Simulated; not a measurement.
# CoRe single point

input.yaml

```yaml
crystal:
  lattice:
    - [2.935676, 0.0, 0.0]
    - [0.0, 2.935676, 0.0]
    - [0.0, 0.0, 2.935676]
  atoms:
    - { symbol: Co, position: [0.0, 0.0, 0.0] }
    - { symbol: Re, position: [0.5, 0.5, 0.5] }
  symmetry: { tolerance: 0.0003 }
kpoints:
  mp_grid: { grid: [11, 11, 11], shift: [0, 0, 0] }
  band_path:
    path:
      - [0.0, 0.0, 0.0]
      - [0.0, 0.5, 0.0]
      - [0.5, 0.5, 0.0]
      - [0.0, 0.0, 0.0]
      - [0.5, 0.5, 0.5]
      - [0.0, 0.5, 0.0]
      - [0.5, 0.5, 0.5]
      - [0.5, 0.5, 0.0]
    npoints: 8
magnetization:
  spin_polarized: false
scf:
  occupations: { method: fermi_dirac, width: 0.0425 }
  lower_state_search: "off"
  max_iter: 200
hamiltonian:
  pseudopotentials: { kind: paw }
  xc: pbe
basis:
  ecutwfc: 420
  fft_grid_basis: typed
output:
  forces: true
  stress: true
  eigenvalues: true
  bader: true
  populations: true
  elf: true
  write_potential: true
  volumetric_format: npy
  dos:
    e_range: [-12, 8]
    de: 0.05
    projected: { site_lists: { Co: [Co], Re: [Re] } }
checkpoint:
  read: saved_state
```

The saved state is an earlier solution for the same cell, perhaps on another mesh. 

Excerpt of what it printed:

```
Pseudopotentials: kind: paw
Pseudopotential: Co, paw, valence charge 17, recommended cutoff 420 eV (normal), Co.paw
Pseudopotential: Re, paw, valence charge 15, recommended cutoff 420 eV (normal), Re.paw
Functional definition: PBE
  exchange = pbe_x(kappa = kappa, mu = beta*pi^2/3)
  correlation = pbe_c(beta = beta)
Crystal: 2 atoms, lattice volume = 25.300 Å³
Basis set: ecut = 420 eV, 485 PW (Γ), exchange–correlation on 40×40×40 points (8 copies of the dense FFT grid, shifted against one another)
Bands: 20, of which v1, the nominal top of the filled ones, is band 16 counted from 1 (15 counted from 0)
Symmetry: 48 space group operations
Space group: Pm-3m (ITA 221), of the structure as read, at distance tolerance 8.8e-4 Å
k-points: 56 of 1331
Initial density: read from a saved state, or passed on in memory by an earlier SCF of this step, an earlier step, the calling program or the single point that the run made first
Functional: x = pbe(κ = 0.804, μ = 0.2195), c = pbe(β = 0.0667)
SCF iter   1: F=—  Δρ=6.13e-3  dr2=5.74e-3
SCF iter   2: F=—  Δρ=1.81e-3  dr2=4.41e-4
SCF iter   3: F=—  Δρ=5.45e-4  dr2=3.65e-5
SCF iter   4: F=—  Δρ=5.95e-5  dr2=1.14e-7
SCF iter   5: F=-15993.4618 eV  Δρ=6.70e-6  dr2=3.22e-9
SCF iter   6: F=-15993.4618 eV  Δρ=1.16e-6  dr2=1.63e-10
Free energy (F): -15993.4618 eV
Harris-Foulkes:  -15993.4618 eV  (|F-HF|=8.55e-11)
Internal energy: -15993.4389 eV  (E = F + TS)
E sigma→0 (E₀):  -15993.4504 eV
Entropy (-TS):   -0.0229 eV (-11.448 meV/atom)
Fermi energy:    22.2542 eV
--- Stress (GPa, compression-positive) ---
        1.9441       0.0000       0.0000
        0.0000       1.9441       0.0000
        0.0000       0.0000       1.9441
  P = ⅓ Tr σ = 1.9441 GPa (19.441 kbar)
--- Löwdin populations: 2 sites ---
  site symbol       q [e]
     0     Co     16.6969
     1     Re     14.9289
  spilling = 0.0117 (of n_electrons = 32.0000)
--- Bader charges: 2 sites ---
  site symbol  charge [e]  shift [e]
     0     Co     -0.0478     0.0066
     1     Re      0.0478     0.0066
```

Origin: a known structure type with other elements, at an estimated volume, so it need not be a known compound. Caveats: no spin polarisation, so a magnetic state may lie lower.

Cost: the run behind this (2 atoms in its input) needed 17 s on one thread (processor not recorded). The program was a development build.
